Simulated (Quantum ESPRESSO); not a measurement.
# CaO, rock salt type, strained in the (001) plane, stepped through biaxial strain in the plane, part 5 of 6

What law, if any, do the results for CaO, rock salt type, strained in the (001) plane follow against biaxial strain in the plane?

Quantum ESPRESSO 7.5; plane-wave DFT, PBE, GBRV ultrasoft pseudopotentials.

So far. Step 6 (Variable-cell relaxation, -3 %):  The last row is no step: it is a fresh SCF in the final cell with a new plane-wave basis, -1 meV from the row before.

**9. Variable-cell relaxation, 3 %**

The input, m7.relax.in:

```
&control
  prefix = 'm7.relax'
  outdir = './out'
  pseudo_dir = './pseudo'
  nstep = 40
  forc_conv_thr = 0.001
  calculation = 'vc-relax'
/
&system
  ibrav = 0
  nat = 4
  ntyp = 2
  ecutwfc = 50
  ecutrho = 250
  occupations = 'fixed'
/
&electrons
  conv_thr = 1e-10
  mixing_beta = 0.6
  electron_maxstep = 120
/
&ions
/
&cell
  cell_dofree = 'z'
  press_conv_thr = 0.3
/
ATOMIC_SPECIES
  Ca  40.0780  ca_pbe_v1.uspp.F.UPF
  O   15.9990  o_pbe_v1.2.uspp.F.UPF
CELL_PARAMETERS angstrom
  3.51753792595000 0.00000000000000 0.00000000000000
  0.00000000000000 3.51753792595000 0.00000000000000
  0.00000000000000 0.00000000000000 4.82964651000000
ATOMIC_POSITIONS crystal
  Ca  0.000000000000 0.000000000000 0.000000000000
  O   0.500000000000 0.500000000000 0.000000000000
  Ca  0.500000000000 0.500000000000 0.500000000000
  O   0.000000000000 0.000000000000 0.500000000000
K_POINTS automatic
  8 8 6 0 0 0
```

Run with:

```sh
$ OMP_NUM_THREADS=1 mpirun -n 4 pw.x -nk 4 -in m7.relax.in > m7.relax.out
```

Log:

```text
[banner, memory and clock lines left out]
Program PWSCF v.7.5 starts
[...]
Message from routine setup:
[...]
number of electrons       =        32.00
     number of Kohn-Sham states=           16
     kinetic-energy cutoff     =      50.0000  Ry
     charge density cutoff     =     250.0000  Ry
[...]
number of k points=    60
[...]
Dense  grid:    26937 G-vectors     FFT dimensions: (  36,  36,  45)
[...]
Starting wfcs are   28 randomized atomic wfcs
[...]
estimated scf accuracy    <       1.04062249 Ry
[...]
estimated scf accuracy    <       1.77318864 Ry
[...]
estimated scf accuracy    <       0.00898029 Ry
[...]
estimated scf accuracy    <       0.01877873 Ry
[...]
estimated scf accuracy    <       0.00078857 Ry
[...]
estimated scf accuracy    <       0.00090845 Ry
[...]
estimated scf accuracy    <       0.00079078 Ry
[...]
estimated scf accuracy    <       0.00007991 Ry
[...]
estimated scf accuracy    <       0.00001773 Ry
[...]
estimated scf accuracy    <       0.00002338 Ry
[...]
estimated scf accuracy    <       0.00000179 Ry
[...]
estimated scf accuracy    <       0.00000014 Ry
[...]
estimated scf accuracy    <       0.00000012 Ry
[...]
estimated scf accuracy    <       0.00000002 Ry
[...]
estimated scf accuracy    <       0.00000002 Ry
[...]
estimated scf accuracy    <          6.5E-09 Ry
[...]
estimated scf accuracy    <          1.4E-09 Ry
[...]
highest occupied level (ev):     7.0299
!    total energy              =    -215.02301648 Ry
     estimated scf accuracy    <          8.0E-11 Ry
[...]
one-electron contribution =     -58.05395326 Ry
     hartree contribution      =      43.72018232 Ry
     xc contribution           =     -38.66127998 Ry
     ewald contribution        =    -162.02796556 Ry
     convergence has been achieved in  18 iterations
[...]
Total force =     0.000000     Total SCF correction =     0.000000
[...]
estimated scf accuracy    <       0.00001319 Ry
[...]
estimated scf accuracy    <       0.00000197 Ry
[...]
estimated scf accuracy    <       0.00000088 Ry
[...]
estimated scf accuracy    <          8.0E-09 Ry
[...]
estimated scf accuracy    <       0.00000003 Ry
[...]
estimated scf accuracy    <          5.9E-10 Ry
[...]
highest occupied level (ev):     7.0950
!    total energy              =    -215.02342570 Ry
     estimated scf accuracy    <          4.3E-11 Ry
[...]
one-electron contribution =     -57.64360313 Ry
     hartree contribution      =      43.60153983 Ry
     xc contribution           =     -38.67308459 Ry
     ewald contribution        =    -162.30827780 Ry
     convergence has been achieved in   7 iterations
[...]
Total force =     0.000000     Total SCF correction =     0.000000
[...]
estimated scf accuracy    <       0.00001614 Ry
[...]
estimated scf accuracy    <       0.00000215 Ry
[...]
estimated scf accuracy    <       0.00000078 Ry
[...]
estimated scf accuracy    <          9.3E-09 Ry
[...]
estimated scf accuracy    <       0.00000003 Ry
[...]
estimated scf accuracy    <          2.0E-09 Ry
[...]
estimated scf accuracy    <          1.7E-10 Ry
[...]
estimated scf accuracy    <          1.3E-12 Ry
[...]
estimated scf accuracy    <          4.3E-12 Ry
[...]
highest occupied level (ev):     7.1681
!    total energy              =    -215.02368562 Ry
     estimated scf accuracy    <          5.8E-13 Ry
[...]
one-electron contribution =     -57.19609971 Ry
     hartree contribution      =      43.47436190 Ry
     xc contribution           =     -38.68648036 Ry
     ewald contribution        =    -162.61546745 Ry
     convergence has been achieved in  10 iterations
[...]
Total force =     0.000000     Total SCF correction =     0.000000
[...]
estimated scf accuracy    <       0.00000916 Ry
[...]
estimated scf accuracy    <       0.00000108 Ry
[...]
estimated scf accuracy    <       0.00000026 Ry
[...]
estimated scf accuracy    <          3.5E-09 Ry
[...]
estimated scf accuracy    <          5.7E-09 Ry
[...]
estimated scf accuracy    <          3.1E-09 Ry
[...]
estimated scf accuracy    <          1.4E-10 Ry
[...]
estimated scf accuracy    <          3.9E-11 Ry
[...]
estimated scf accuracy    <          2.0E-11 Ry
[...]
estimated scf accuracy    <          9.1E-12 Ry
[...]
highest occupied level (ev):     7.2240
!    total energy              =    -215.02374018 Ry
     estimated scf accuracy    <          8.1E-14 Ry
[...]
one-electron contribution =     -56.86369821 Ry
     hartree contribution      =      43.38141490 Ry
     xc contribution           =     -38.69678729 Ry
     ewald contribution        =    -162.84466958 Ry
     convergence has been achieved in  11 iterations
[...]
Total force =     0.000000     Total SCF correction =     0.000000
[...]
estimated scf accuracy    <       0.00000004 Ry
[...]
estimated scf accuracy    <          4.4E-09 Ry
[...]
estimated scf accuracy    <          7.5E-10 Ry
[...]
estimated scf accuracy    <          3.3E-11 Ry
[...]
estimated scf accuracy    <          2.3E-12 Ry
[...]
highest occupied level (ev):     7.2203
!    total energy              =    -215.02374044 Ry
     estimated scf accuracy    <          8.9E-13 Ry
[...]
one-electron contribution =     -56.88566618 Ry
     hartree contribution      =      43.38751736 Ry
     xc contribution           =     -38.69609670 Ry
     ewald contribution        =    -162.82949493 Ry
     convergence has been achieved in   6 iterations
[...]
Total force =     0.000000     Total SCF correction =     0.000000
[...]
number of electrons       =        32.00
     number of Kohn-Sham states=           16
     kinetic-energy cutoff     =      50.0000  Ry
     charge density cutoff     =     250.0000  Ry
[...]
number of k points=    60
[...]
Dense  grid:    26569 G-vectors     FFT dimensions: (  36,  36,  45)
[...]
Starting wfcs are   28 randomized atomic wfcs
[...]
estimated scf accuracy    <       0.99994967 Ry
[...]
estimated scf accuracy    <       1.63104350 Ry
[...]
estimated scf accuracy    <       0.00857828 Ry
[...]
estimated scf accuracy    <       0.01742467 Ry
[...]
estimated scf accuracy    <       0.00079544 Ry
[...]
estimated scf accuracy    <       0.00086410 Ry
[...]
estimated scf accuracy    <       0.00083290 Ry
[...]
estimated scf accuracy    <       0.00008134 Ry
[...]
estimated scf accuracy    <       0.00003233 Ry
[...]
estimated scf accuracy    <       0.00001791 Ry
[...]
estimated scf accuracy    <       0.00000216 Ry
[...]
estimated scf accuracy    <       0.00000002 Ry
[...]
estimated scf accuracy    <       0.00000002 Ry
[...]
estimated scf accuracy    <       0.00000002 Ry
[...]
estimated scf accuracy    <          3.2E-09 Ry
[...]
estimated scf accuracy    <          1.3E-09 Ry
[...]
estimated scf accuracy    <          9.9E-10 Ry
[...]
estimated scf accuracy    <          1.3E-11 Ry
[...]
estimated scf accuracy    <          2.2E-11 Ry
[...]
estimated scf accuracy    <          6.0E-12 Ry
[...]
```

Run time: 57 s. Hardware: 4 MPI ranks of Intel Xeon Platinum 8375C at 2.90GHz (Ice Lake), shared host; peak memory 0.39 GiB; 3.8 min of CPU time.

Step by step:

```
step  energy less that of the first step (eV)  largest force (eV/Å)  volume (Å³)
   1                                   0.0000                0.0000        59.76
   2                                  -0.0056                0.0000        59.43
   3                                  -0.0091                0.0000        59.07
   4                                  -0.0098                0.0000        58.80
   5                                  -0.0098                0.0000        58.82
   6                                  -0.0090                0.0000        58.82
```

```csv
"conventional cell, symmetrised",before,after,change
a (Å),3.518,3.518,+0.0 %
b (Å),3.518,3.518,+0.0 %
c (Å),4.830,4.753,-1.6 %
volume (Å³/atom),14.94,14.70,-1.6 %
```

The relaxed structure:

```xyz
4
Lattice="3.5175 0.0000 0.0000 0.0000 3.5175 0.0000 0.0000 0.0000 4.7535" Properties=species:S:1:pos:R:3 pbc="T T T"
Ca    0.0000    0.0000    0.0000
O     1.7588    1.7588    0.0000
Ca    1.7588    1.7588    2.3767
O     0.0000    0.0000    2.3767
```

 The last row is no step: it is a fresh SCF in the final cell with a new plane-wave basis, +1 meV from the row before.

Read from the output:

| Quantity | Value |
| --- | --- |
| free energy | -2925.5461 eV |
| valence top, on the run's zero | 7.220 eV |

**10. Self-consistent run, 3 %**

The input, m7.scf.in:

```
&control
  prefix = 'm7.scf'
  outdir = './out'
  pseudo_dir = './pseudo'
  calculation = 'scf'
  tprnfor = .true.
/
&system
  ibrav = 0
  nat = 4
  ntyp = 2
  ecutwfc = 40
  ecutrho = 200
  occupations = 'fixed'
  nbnd = 20
/
&electrons
  conv_thr = 1e-09
  mixing_beta = 0.6
  electron_maxstep = 120
/
ATOMIC_SPECIES
  Ca  40.0780  ca_pbe_v1.uspp.F.UPF
  O   15.9990  o_pbe_v1.2.uspp.F.UPF
CELL_PARAMETERS angstrom
  3.51753792600000 0.00000000000000 0.00000000000000
  0.00000000000000 3.51753792600000 0.00000000000000
  0.00000000000000 0.00000000000000 4.75347080300000
ATOMIC_POSITIONS crystal
  Ca  0.000000000000 0.000000000000 0.000000000000
  O   0.500000000000 0.500000000000 0.000000000000
  Ca  0.500000000000 0.500000000000 0.500000000000
  O   0.000000000000 0.000000000000 0.500000000000
K_POINTS automatic
  8 8 6 0 0 0
```

Run with:

```sh
$ OMP_NUM_THREADS=1 mpirun -n 4 pw.x -nk 4 -in m7.scf.in > m7.scf.out
```

Log:

```text
[banner, memory and clock lines left out]
Program PWSCF v.7.5 starts
[...]
Message from routine setup:
[...]
number of electrons       =        32.00
     number of Kohn-Sham states=           20
     kinetic-energy cutoff     =      40.0000  Ry
     charge density cutoff     =     200.0000  Ry
[...]
number of k points=    60
[...]
Dense  grid:    18937 G-vectors     FFT dimensions: (  30,  30,  45)
[...]
Starting wfcs are   28 randomized atomic wfcs
[...]
estimated scf accuracy    <       1.02522664 Ry
[...]
estimated scf accuracy    <       1.77353083 Ry
[...]
estimated scf accuracy    <       0.01144684 Ry
[...]
estimated scf accuracy    <       0.00702416 Ry
[...]
estimated scf accuracy    <       0.00006862 Ry
[...]
estimated scf accuracy    <       0.00011334 Ry
[...]
estimated scf accuracy    <       0.00000617 Ry
[...]
estimated scf accuracy    <       0.00000087 Ry
[...]
estimated scf accuracy    <       0.00000719 Ry
[...]
estimated scf accuracy    <       0.00000013 Ry
[...]
estimated scf accuracy    <       0.00000003 Ry
[...]
estimated scf accuracy    <          2.2E-09 Ry
[...]
highest occupied, lowest unoccupied level (ev):     7.2205   10.7373
!    total energy              =    -215.02293308 Ry
     estimated scf accuracy    <          9.8E-10 Ry
[...]
one-electron contribution =     -56.88487757 Ry
     hartree contribution      =      43.38734703 Ry
     xc contribution           =     -38.69590760 Ry
     ewald contribution        =    -162.82949494 Ry
     convergence has been achieved in  13 iterations
[...]
Total force =     0.000000     Total SCF correction =     0.000000
[...]
```

Run time: 9.8 s. Hardware: 4 MPI ranks; peak memory 0.33 GiB; 38 s of CPU time.

This step gave:

```
free energy                          : -2925.5360 eV
valence top, on the run's zero       : 7.221 eV
conduction bottom, on the run's zero : 10.74 eV
gap by band count                    : 3.517 eV
```

**11. Complex band structure, 3 %**

The input, m7.cbs.in:

```
&inputcond
  outdir = './out'
  prefixl = 'm7.scf'
  band_file = 'm7.cbs'
  ikind = 0
  ewind = 4.0
  epsproj = 1e-05
  nz1 = 7
  energy0 = 6.0
  denergy = -0.15
/
3
  0.00000000 0.00000000 1.00000000
  0.50000000 0.00000000 1.00000000
  0.50000000 0.50000000 1.00000000
48
```

Run with:

```sh
$ OMP_NUM_THREADS=1 mpirun -n 4 pwcond.x -in m7.cbs.in > m7.cbs.out
```

Log:

```text
[banner, memory and clock lines left out]
Program PWCOND v.7.5 starts
[citation notice left out]

[...]
./out/m7.scf.save/

     IMPORTANT: XC functional enforced from input :
     Exchange-correlation= PBE
                           (   1   4   3   4   0   0   0)
     Any further DFT definition will be discarded
     Please, verify this is what you really want

     Check: negative core charge=   -0.000003
     Reading collected, re-writing distributed wavefunctions

===== INPUT FILE containing the left lead =====

     GEOMETRY:

[...]
0.2556046   0.0000000  -0.9000000
   0.3259061   0.0000000  -0.9000000
   0.3259061   0.0000000  -0.9000000

---  E-Ef =   -1.0500000  k =    0.5000000   0.5000000
---  ie =         48  ik =          3
 Nchannels of the left tip =            4
 Right moving states:
   k1(2pi/a)   k2(2pi/a)   E-Ef (eV)
  -0.3064669  -0.0000000  -1.0500000
  -0.3067441  -0.0000000  -1.0500000
  -0.4090470   0.0000000  -1.0500000
  -0.4090470   0.0000000  -1.0500000
 Left moving states:
   k1(2pi/a)   k2(2pi/a)   E-Ef (eV)
   0.3064669   0.0000000  -1.0500000
   0.3067441  -0.0000000  -1.0500000
   0.4090476   0.0000000  -1.0500000
   0.4090476   0.0000000  -1.0500000

[...]
```

The job ended after 54 s (4 MPI ranks; peak memory 0.26 GiB).

K across = (0, 0) in the cell's reciprocal vectors; values within 0.0025 1/Å of each other count once, columns are sorted by size at each energy, a dash where no further value was kept. The Im kz of the slowest decaying states by energy, zero at the highest filled level of the SCF mesh:

```csv
energy (eV),decay 1 (Å⁻¹),decay 2 (Å⁻¹),decay 3 (Å⁻¹)
-1.05,0.196,0.712,1.21
-0.90,0.26,0.648,1.19
-0.60,0.34,0.412,1.15
-0.45,0.368,0.493,1.13
-0.30,0.392,0.652,1.11
-0.15,0.413,0.729,1.09
0.00,0.014,0.23,0.431
0.15,0.116,0.347,0.447
0.30,0.159,0.415,0.461
0.45,0.19,0.462,0.473
0.60,0.213,0.485,0.496
0.90,0.249,0.504,0.542
1.05,0.262,0.512,0.557
1.20,0.273,0.52,0.569
1.50,0.289,0.533,0.586
1.65,0.295,0.539,0.591
1.80,0.3,0.544,0.594
1.95,0.303,0.548,0.595
2.25,0.306,0.556,0.595
2.40,0.305,0.559,0.592
2.55,0.303,0.562,0.582
2.70,0.3,0.536,0.564
3.00,0.288,0.429,0.568
3.15,0.279,0.363,0.565
3.30,0.268,0.28,0.557
3.45,0.156,0.253,0.548
3.75,0.209,0.526,0.571
3.90,0.175,0.513,0.57
4.05,0.123,0.5,0.57
4.35,0.469,0.567,0.618
4.50,0.451,0.566,0.592
4.65,0.431,0.564,0.567
4.80,0.41,0.544,0.561
5.10,0.36,0.501,0.556
5.25,0.33,0.481,0.552
5.40,0.296,0.463,0.549
5.55,0.255,0.445,0.544
5.85,0.132,0.41,0.535
6.00,0.393,0.53,0.819
```

(Continued in part 6 of 6.)

[Logs are printed without paths, hosts, clocks, repeated set-up lines and the standing remarks that a program may print on its own settings, such as how far it seeks lower states.]

[Hosts, paths, dates, database ids (printed as entryN), source tags and the programs' standing remarks are cut or masked in the printed files.]

[Maps of the electrostatic potential energy from the unnamed code leave out the sawtooth potential of an applied field or a dipole correction, so their vacuum need not be flat; planar profiles and work functions include it.]
